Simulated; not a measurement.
An ordered 8-atom cell of B4Sb3N on the zincblende lattice (I-42m) at its r2SCAN geometry, run in a plane-wave code at 2 levels of theory. Note: simulated data, non-magnetic, for a generated structure that need not be the stable one.

The HSE06 input:
```yaml
crystal:
  lattice:
    - [-2.4595922917, 2.4595922917, 4.7265050795]
    - [2.4595922917, -2.4595922917, 4.7265050795]
    - [2.4595922917, 2.4595922917, -4.7265050795]
  atoms:
    - { symbol: "N", position: [0.0, 0.0, 0.0] }
    - { symbol: B, position: [0.7113122514, 0.7113122514, 0.6346919632] }
    - { symbol: Sb, position: [0.25, 0.75, 0.5] }
    - { symbol: B, position: [0.9233797118, 0.2886877486, 0.0] }
    - { symbol: Sb, position: [0.5, 0.5, 0.0] }
    - { symbol: B, position: [0.0766202882, 0.0766202882, 0.3653080368] }
    - { symbol: Sb, position: [0.75, 0.25, 0.5] }
    - { symbol: B, position: [0.2886877486, 0.9233797118, 0.0] }
kpoints:
  mp_grid: { grid: [4, 4, 4] }
  band_path:
    path:
      - [0.0, 0.0, 0.0]
      - [0.0, 0.0, 0.5]
      - [0.25, 0.25, 0.25]
      - [0.0, 0.5, 0.0]
      - [0.5, 0.5, -0.5]
      - [0.3176995836, 0.6823004164, -0.3176995836]
      - [-0.3176995836, 0.3176995836, 0.3176995836]
      - [-0.1353991672, 0.1353991672, 0.5]
      - [0.5, 0.5, -0.1353991672]
      - [0.158854, 0.158854, -0.158854]
    npoints: 1
hamiltonian:
  xc: hse06
scf:
  occupations: { method: fixed }
  n_extra_bands: 6
output:
  forces: true
  stress: true
  eigenvalues: true
```

Main results, then, where recorded, the levels near the gap in eV from the Fermi energy (columns number the bands from 0), one row a point of the path (Γ, X, P, N, M, S, S₀, R, G, Γ–M (0.32)):
```
Crystal: 8 atoms, lattice volume = 114.374 Å³
Symmetry: 8 space group operations
Space group: I-42m (ITA 121)
```
```
Basis set: ecut = 420 eV, 2251 PW (Γ)
k-points: 13 of 64 (time reversal used)
Exchange kernel: α = 0.2500, screened, ω = 0.2079 Å⁻¹, Wigner–Seitz truncation, v(0) = 1045.4271 eV·Å³, q-mesh 4×4×4
hybrid outer 1: dexx = +1.822e-2 eV, tail = 8.55e-5 eV
hybrid outer 2: dexx = +1.030e-6 eV, tail = 1.39e-8 eV, Δε = 1.53e-3 eV, ΔF = 2.10e-3 eV/Å
hybrid SCF converged: 2 outer / 12 inner (+5 warm-up)
Free energy (F): -20471.137022 eV
Fermi energy:    10.877070 eV
--- Forces (eV/Å), atoms counted from 1 ---
  atom   1  N       0.00000      0.00000      0.00000
  atom   2  B       0.04958      0.04958      0.06775
  atom   3  Sb      0.00000      0.00000      0.00000
  atom   4  B     -0.04958      0.04958    -0.06775
  atom   5  Sb      0.00000      0.00000      0.00000
  atom   6  B     -0.04958    -0.04958      0.06775
  atom   7  Sb      0.00000      0.00000      0.00000
  atom   8  B       0.04958    -0.04958    -0.06775
--- Stress (GPa, compression-positive) ---
       -2.447338       0.000000       0.000000
        0.000000      -2.447338       0.000000
        0.000000       0.000000      -2.400921
  P = ⅓ Tr σ = -2.4319 GPa (-24.319 kbar)
```
```tsv
band_26	band_27	band_28	band_29	band_30	band_31	band_32	band_33
-3.401	-3.401	-0.862	-0.346	-0.346	1.094	1.514	3.976
-2.168	-1.929	-1.044	-0.280	0.000	1.143	3.443	4.457
-2.645	-1.142	-1.142	-1.021	-0.317	1.684	2.921	5.093
-3.635	-2.955	-2.471	-2.458	-0.706	2.858	4.068	4.237
-1.786	-1.786	-1.616	-1.616	-1.440	1.724	1.955	2.447
-3.853	-3.050	-2.531	-1.845	-0.269	2.339	3.283	3.372
-3.853	-3.050	-2.531	-1.845	-0.269	2.339	3.283	3.372
-2.287	-2.051	-1.858	-0.664	-0.597	1.501	4.187	4.603
-2.287	-2.051	-1.858	-0.664	-0.597	1.501	4.187	4.603
-3.124	-3.124	-1.176	-0.654	-0.654	1.006	1.865	4.313
```

HSE06 gives an indirect gap of 1.01 eV, from X to Γ–M (0.32 of the way from Γ); the least direct gap is 1.14 eV at X.

Question: In the first input these blocks are replaced (the band path and keys that only write files left aside):
```yaml
hamiltonian:
  xc: pbe0
```
What comes out?

Answer:
```
Basis set: ecut = 420 eV, 2251 PW (Γ)
k-points: 13 of 64 (time reversal used)
hybrid outer 1: dexx = +2.950e-2 eV, tail = 1.18e-4 eV
hybrid outer 2: dexx = +3.764e-6 eV, tail = 3.26e-8 eV, Δε = 2.01e-3 eV, ΔF = 2.83e-3 eV/Å
hybrid SCF converged: 2 outer / 13 inner (+5 warm-up)
Free energy (F): -20468.987507 eV
Fermi energy:    10.556108 eV
--- Forces (eV/Å), atoms counted from 1 ---
  atom   1  N       0.00000      0.00000      0.00000
  atom   2  B       0.02748      0.02748      0.05691
  atom   3  Sb      0.00000      0.00000      0.00000
  atom   4  B     -0.02748      0.02748    -0.05691
  atom   5  Sb      0.00000      0.00000      0.00000
  atom   6  B     -0.02748    -0.02748      0.05691
  atom   7  Sb      0.00000      0.00000      0.00000
  atom   8  B       0.02748    -0.02748    -0.05691
--- Stress (GPa, compression-positive) ---
       -2.570843       0.000000       0.000000
        0.000000      -2.570843       0.000000
        0.000000       0.000000      -2.444610
  P = ⅓ Tr σ = -2.5288 GPa (-25.288 kbar)
```
```tsv
band_26	band_27	band_28	band_29	band_30	band_31	band_32	band_33
-3.450	-3.450	-0.889	-0.364	-0.364	1.748	2.178	4.662
-2.201	-1.969	-1.079	-0.298	0.000	1.793	4.120	5.138
-2.703	-1.159	-1.159	-1.054	-0.336	2.348	3.593	5.776
-3.702	-3.010	-2.525	-2.505	-0.724	3.524	4.767	4.926
-1.801	-1.801	-1.651	-1.651	-1.460	2.374	2.620	3.104
-3.931	-3.106	-2.570	-1.883	-0.272	2.990	3.979	4.044
-3.931	-3.106	-2.570	-1.883	-0.272	2.990	3.979	4.044
-2.326	-2.091	-1.898	-0.675	-0.617	2.144	4.879	5.293
-2.326	-2.091	-1.898	-0.675	-0.617	2.144	4.879	5.293
-3.167	-3.167	-1.208	-0.675	-0.675	1.659	2.534	4.991
```
With PBE0 the valence top lies at X and the conduction bottom at Γ–M (0.32 of the way from Γ), 1.66 eV higher; the smallest vertical gap, at X, is 1.79 eV. With the atoms held, the mean pressure is -2.5 GPa (compression positive). (The program warns that its thresholds are loose for a hybrid's stress.)

Totals of different functionals can't be compared.

No spin-orbit coupling is included; it can move band edges with weight on the heavy atoms by tenths of an eV.

The meshes of the hybrids are coarse, so their gaps aren't converged to the digits shown.

Wall time of the runs with 8 atoms in the input: PBE band structure, 13 s; r2SCAN relaxation, 31 s; PBE relaxation, 64 s; PBE0 single point, 1.7 min; HSE06 single point, 1.7 min. They ran on 4 threads of Arm Neoverse V1. Launch command: `dft run input.yaml --threads 4 --pin off --max-ram 6451MiB --backend cpu --events-out ev --progress --plain --runs-dir out`. The times give a sense of scale, and aren't a controlled comparison. The hosts were shared, and the program was a development build.
